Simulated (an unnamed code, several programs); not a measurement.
Sn (lonsdaleite), relaxed with r2SCAN in the unnamed code (plane waves, PAW): space group P6_3/mmc (No. 194), hexagonal; a = 4.635 Å, c = 7.614 Å in the conventional setting, 35.41 Å³ an atom. Sn is surrounded by 4 Sn at 2.84–2.85 Å. The cell was then scaled with its shape and fractional coordinates held, which makes it stiffer than a relaxed compression. All values are calculated for a non-magnetic cell, which may be hypothetical.

```tsv
V (Å³/atom)	E (meV/atom)
33.288	19.31
35.413	0.00
36.476	4.05
37.538	15.26
```

(1) Pass a cubic E = c₀ + c₁u + c₂u² + c₃u³, with u = V − 35.679 Å³, through these points.

(2) Where is the minimum, and what bulk modulus follows?

(3) Predict the energy and the pressure at the withheld volume, 34.351 Å³.

## Answers

(1) c₀ = 0.26, c₁ = +1.965, c₂ = 3.664, c₃ = -0.2050 (meV and Å³).

(2) dE/du = 0 at u = -0.262, so V₀ = 35.42 Å³. B = V₀ d²E/dV² = 35.42 × (2c₂ + 6c₃u) = 35.42 × 7.651 = 271 meV/Å³, and 1 meV/Å³ is 0.16022 GPa: 43 GPa. A third-order Birch-Murnaghan fit to all five points gives 35.41 Å³ and 43 GPa.

(3) With u = -1.328: E ≈ 4.59 meV and P = −dE/dV ≈ +1.42 GPa. The run gives 4.54 meV and, from its stress, +1.41 GPa.

Timing: 5 of the runs behind this (r2SCAN single point; inputs of 4 atoms) needed 4.8 to 5.1 s of wall time each (median 5 s), on 2 threads of Arm Neoverse V2. Launch command: `dft run input.yaml --threads 2 --pin off --max-ram 2764MiB --backend cpu --events-out ev --progress --plain --runs-dir out`. The hosts were shared, and the unnamed code was a development build.
